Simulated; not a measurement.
**Mg5NiS6 (P-31m) at 2 levels of theory**

One geometry, relaxed with PBE; plane waves with PAW potentials, scalar-relativistic. Collinear spin, ending at 2.0 μB a primitive cell. Gaps are the least over mesh and band path; pressure is positive in compression.

```cif
data_structure
_symmetry_space_group_name_H-M 'P 1'
_symmetry_Int_Tables_number 1
_cell_length_a 6.2862
_cell_length_b 6.2862
_cell_length_c 6.0841
_cell_angle_alpha 90.000
_cell_angle_beta 90.000
_cell_angle_gamma 120.000
_cell_volume 208.21
loop_
_atom_site_label
_atom_site_type_symbol
_atom_site_fract_x
_atom_site_fract_y
_atom_site_fract_z
_atom_site_occupancy
Mg1 Mg 0.33333 0.66667 0.00000 1
Mg2 Mg 0.00000 0.00000 0.00000 1
Mg3 Mg 0.66667 0.33333 0.00000 1
Mg4 Mg 0.33333 0.66667 0.50000 1
Mg5 Mg 0.66667 0.33333 0.50000 1
Ni1 Ni 0.00000 0.00000 0.50000 1
S1 S 0.32638 0.00000 0.25665 1
S2 S 0.00000 0.32638 0.25665 1
S3 S 0.67362 0.67362 0.25665 1
S4 S 0.67362 0.00000 0.74335 1
S5 S 0.32638 0.32638 0.74335 1
S6 S 0.00000 0.67362 0.74335 1
```

```tsv
level	cutoff (eV)	k mesh	gap (eV)	pressure (GPa)	largest moment (μB)
PBE	420	6×6×6	0.60	0.0	1.34
```

Question: What comes out on the same cell with r2SCAN?

Answer:
```tsv
level	cutoff (eV)	k mesh	gap (eV)	pressure (GPa)	largest moment (μB)
r2SCAN	500	6×6×6	1.48	-1.0	1.50
```

The state reached may not be the lowest one. Moments started parallel, and an antiferromagnetic order may lie lower.

Another cell of Mg5NiS6 relaxed alike, in P4/mmm, lies 22 meV/atom lower, so this cell isn't the stable form at this level.

It was reached by relaxing an invented guess, and it needn't be the stable form of this composition.

Timing: 4 of the runs behind this (inputs of 12 atoms) took 2.7 to 10 min of wall time each, on one thread of Arm Neoverse V2. For example: PBE cell relaxation (2 runs), 2.7 to 3.6 min each; r2SCAN single point, 10 min. Launch command: `dft run input.yaml --threads 1 --pin off --max-ram 2560MiB --backend cpu --events-out ev --progress --plain --runs-dir out`. The times give a sense of scale, and aren't a controlled comparison. The hosts were shared, and the program was a development build.
